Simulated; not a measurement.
All numbers below come from DFT PBE, scalar-relativistic, plane waves, PAW. Settings: cutoff 420 eV, Γ-centred meshes spaced at most about 0.3 Å⁻¹, and about 0.25 Å⁻¹ or finer for metals (2π included), Gaussian smearing. No spin polarisation.

All energies are static (0 K, no zero-point motion).

Compare these two cells of Sn2SeS3, each relaxed at this level.

A.

```cif
data_structure
_symmetry_space_group_name_H-M 'P6/mmm'
_symmetry_Int_Tables_number 191
_cell_length_a 7.0035
_cell_length_b 7.0035
_cell_length_c 3.5080
_cell_angle_alpha 90.000
_cell_angle_beta 90.000
_cell_angle_gamma 120.000
_cell_volume 149.01
loop_
_atom_site_label
_atom_site_type_symbol
_atom_site_symmetry_multiplicity
_atom_site_Wyckoff_symbol
_atom_site_fract_x
_atom_site_fract_y
_atom_site_fract_z
_atom_site_occupancy
Sn1 Sn 2 d 0.33333 0.66667 0.50000 1
Se1 Se 1 b 0.00000 0.00000 0.50000 1
S1 S 3 f 0.50000 0.50000 0.00000 1
```

B.

```cif
data_structure
_symmetry_space_group_name_H-M 'P-3m1'
_symmetry_Int_Tables_number 164
_cell_length_a 4.1349
_cell_length_b 4.1349
_cell_length_c 9.0943
_cell_angle_alpha 90.000
_cell_angle_beta 90.000
_cell_angle_gamma 120.000
_cell_volume 134.65
loop_
_atom_site_label
_atom_site_type_symbol
_atom_site_symmetry_multiplicity
_atom_site_Wyckoff_symbol
_atom_site_fract_x
_atom_site_fract_y
_atom_site_fract_z
_atom_site_occupancy
Sn1 Sn 2 d 0.66667 0.33333 0.79992 1
Se1 Se 1 a 0.00000 0.00000 0.00000 1
S1 S 2 d 0.66667 0.33333 0.34441 1
S2 S 1 b 0.00000 0.00000 0.50000 1
```

Task: Which form is favoured at zero pressure, and by what margin per atom?

Result: B is lower, by 170 meV/atom. A has space group P6/mmm (No. 191), 24.8 Å³/atom and no gap on its mesh; B has space group P-3m1 (No. 164), 22.4 Å³/atom and no gap. The denser one is the lower, and pressure would at first widen the difference. In A, around Sn lie 6 S at 2.68 Å; Se has 2 Se at 3.51 Å and 12 S at 3.92 Å (long against the sum of covalent radii); around S lie 4 Sn at 2.68 Å, 6 S at 3.50–3.51 Å and 4 Se at 3.92 Å. In B, Sn has 3 S at 2.72 Å and 3 Se at 3.00 Å; Se is surrounded by 6 Sn at 3.00 Å; S on a site of symmetry 3m is surrounded by 3 Sn at 2.72 Å and 3 S at 2.78 Å; 1 more site not described. Both come from invented guesses. The lowest form computed isn't among them: it has space group P-4m2 (No. 115), 22.2 Å³/atom and lies 142 meV/atom below the best shown.

The zero gap of P6/mmm, P-3m1 may come from the functional, which often closes small gaps. Cells relaxed within their symmetry can be saddle points. Some structure types and database cells were kept out of the candidates from the start, so a known form may be missing.
